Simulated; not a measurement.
Notes on BaLi2Zn2Ge2

```
CELL_PARAMETERS angstrom
4.62923 -0.01013 0.01374
-2.32339 3.94660 0.00078
0.03183 -2.61098 8.85292
ATOMIC_POSITIONS crystal
Ba 0.97365 0.97094 0.96232
Zn 0.87292 0.73567 0.62538
Zn 0.14044 0.22360 0.39922
Li 0.46232 0.92231 0.27922
Li 0.46651 0.08119 0.71235
Ge 0.70371 0.46569 0.28011
Ge 0.26178 0.43317 0.70290
```

Level: PBE, no spin polarisation; 420 eV; 5×5×2 (shifted by 0, 0, 0.5 steps) mesh; fermi-dirac occupations (width 0.1 eV); the program, fixed geometry.

**Question.** What is the formation energy?

**Answer.** -0.11 eV an atom against the elements' usual phases (free molecules for gases, crystals otherwise, with no correction for O₂ or N₂), so it is bound against them; other compounds may still compete. Relaxing would lower it.

**Question.** Where is the largest force?

**Answer.** The largest is on Ge6: 2.35 eV/Å, components (0.25, 2.34, 0.00). It makes 170° with the line to a nearest neighbour, Li4 at 2.14 Å, pointing away from it.

**Question.** What do density and ELF say about some of the short contacts?

**Answer.** Li–Ge at 2.14 Å: least valence density 0.23 e/Å³ and ELF 0.11 there. Zn–Li at 2.38 Å: least valence density 0.14 e/Å³ and ELF 0.07 there. Zn–Ge at 2.62 Å: least valence density 0.32 e/Å³ and ELF 0.47 there. These are pseudo-fields; inside the PAW spheres they differ from the all-electron ones.

**Question.** Metal or insulator?

**Answer.** It is a metal, with about 1.5 states/eV a cell as the mean within 0.25 eV of the Fermi level, mostly Ge p (61 %).

Origin: a cell with some sites substituted, so it need not be a known compound. Caveats: the k mesh is coarse if the cell is a metal; atoms or cell far from equilibrium.

The run behind this (7 atoms in its input) took 22 s of wall time on 2 threads (processor not recorded). The program was a development build.
